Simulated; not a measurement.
**Equation of state of niobium, omega (AlB2-type)**

These are results of DFT, PBE, plane waves (420 eV) with PAW, scalar-relativistic, not measurements.

The cell is scaled uniformly from the relaxed one, with fractional coordinates and shape fixed. Energies are extrapolated to zero smearing, pressures are those at the given smearing. Magnetic state: spin not included.

```
V (Å³/atom)  E − E₀ (meV/atom)  P (GPa)
     16.280              164.2    26.69
     17.020               67.4    16.02
     17.760               15.3     7.25
     18.500                0.0     0.04
     19.240               15.0    -5.91
     19.980               54.9   -10.82
     20.720              115.4   -14.86
```

Fit a third-order Birch-Murnaghan equation.

V₀ = 18.48 Å³/atom, B₀ = 164 GPa, B₀′ = 3.8.

Run times: 7 timed runs behind this (PBE equation of state; inputs of 3 atoms) took 6.3 to 9 s of wall time each (median 7.3 s), on one thread of Intel Xeon Platinum 8259CL (Skylake/Cascade Lake). The hosts were shared, and the program was a development build.
